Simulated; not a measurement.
# Equation of state of iron, simple cubic

Method: DFT, revPBE, plane waves (420 eV) with PAW, scalar-relativistic. The PAW files were generated under PBE, with cores re-solved for the functional.

The cell is scaled uniformly from the relaxed one, with fractional coordinates and shape fixed. Energies are extrapolated to zero smearing, pressures are those at the given smearing. Magnetic state: spin not included. It is not the lowest magnetic state of this structure.

```csv
V (Å³/atom),E − E₀ (meV/atom),P (GPa)
10.467,123.4,32.96
10.943,48.7,19.45
11.419,10.0,8.63
11.895,0.1,-0.03
12.371,13.4,-6.97
12.846,45.1,-12.54
13.322,91.7,-16.98
```

Problem. Fit a third-order Birch-Murnaghan equation.

Solution. V₀ = 11.84 Å³/atom, B₀ = 197 GPa, B₀′ = 4.5.

Time and hardware: 7 timed runs behind this (revPBE equation of state) took 0.6 to 0.83 s of wall time each (median 0.64 s), on 2 threads of Arm Neoverse V2. The hosts were shared, so the times are rough. The program was a development build.
